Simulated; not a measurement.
# Structure search for SbTe2O3

All numbers below come from DFT PBE, scalar-relativistic, plane waves, PAW. All cells share a 420 eV cutoff and Γ-centred k meshes spaced at most about 0.3 Å⁻¹ (about 0.25 or finer for metals, 2π included). No spin polarisation.

Energies over the elements count from the elements' standard structures at the same level (O₂ as a molecule), with no fitted energy shifts.

All energies are static (0 K, no zero-point motion). Only the structures computed here compete, so a lower one can exist. Weakly bound directions are ill-defined at this level, which has no dispersion term (P4mm), and this can change margins and order among such cells. Spin–orbit coupling, which can matter for Sb and Te, is left out. In P4mm, R-3m, P6/mmm at 16.1 Å³/atom, P6/mmm at 16.2 Å³/atom, I4/mmm and others an odd number of electrons in the primitive cell allows no gap without spin; a larger cell or a magnetic state could open one. The reference form of Te is held partly by dispersion forces, which this level lacks.

Invented guesses were relaxed alike, and ends that match in structure were merged. ΔE counts from the first row. Coordination counts O atoms around Sb and Te (those within 1.25 times the shortest such distance or 1.15 times the sum of covalent radii, 1.27 where that leaves under three; a plus sign parts nearer from farther groups; the shortest distance is added where it exceeds 1.18 times the sum of covalent radii). The ends were matched against large subsets of the Crystallography Open Database and the Materials Project, so a missing match doesn't prove that a structure is unreported.

```tsv
#	reached from	type and space group	atoms	Å³/atom	coordination	ΔE (meV/atom)	gap on mesh (eV)	in databases
1	random cell	P4mm (No. 99)	6	18.9	Sb 4, Te 1+2	0	0.00	no match
2	Pr2SiRh3 type (R-3m)	R-3m (No. 166)	6	18.3	Sb 6 from 2.6 Å, Te 3	161	0.00	no match
3	CeB2Ru3 type (P6/mmm)	P6/mmm (No. 191)	6	16.1	Sb 12 from 3.3 Å, Te 6	322	0.00	no match
4	random cell	P6/mmm (No. 191)	6	16.2	Sb 6 from 2.8 Å, Te 6 from 2.4 Å	371	0.00	no match
5	random cell	I4/mmm (No. 139)	6	17.4	Sb 4, Te 2	660	0.00	no match
6	random cell	P6/mmm (No. 191)	6	19.1	Sb 14+12 from 5.3 Å, Te 1	1438	0.00	no match
```

The lowest: Space group P4mm (No. 99), tetragonal, a = 4.662 Å, c = 5.229 Å. Around Sb lie 4 O at 2.38 Å; Te has 1 O at 1.99 Å and 2 O at 2.33 Å; O on a site of symmetry 2mm is surrounded by 1 Te at 1.99 Å and 2 Sb at 2.38 Å; around O on a site of symmetry 4mm lie 4 Te at 2.33 Å. Its energy over the elements is −0.36 eV/atom. A negative formation energy is needed for stability but isn't enough: competing phases decide. An observed structure of this formula, if there is one, may be missing.

```xyz
6
Lattice="4.6619 0.0000 0.0000 0.0000 4.6619 0.0000 0.0000 0.0000 5.2293" Properties=species:S:1:pos:R:3 pbc="T T T"
Sb    0.0000    0.0000    1.6803
Te    2.3309    0.0000    4.4221
Te    0.0000    2.3309    4.4221
O     2.3309    0.0000    1.1811
O     0.0000    2.3309    1.1811
O     2.3309    2.3309    4.3410
```

The second: Space group R-3m (No. 166), trigonal, a = 5.584 Å, c = 12.193 Å. Sb is surrounded by 6 O at 2.59 Å; Te has 3 O at 2.16 Å; around O lie 2 Te at 2.16 Å, 2 Sb at 2.59 Å and 4 O at 2.79 Å. Counting O atoms around Sb and Te, the first has Sb 4, Te 1+2 and the second has Sb 6 from 2.6 Å, Te 3. Cells relaxed within their symmetry can be saddle points. Some structure types and database cells were kept out of the candidates from the start, so a known form may be missing.
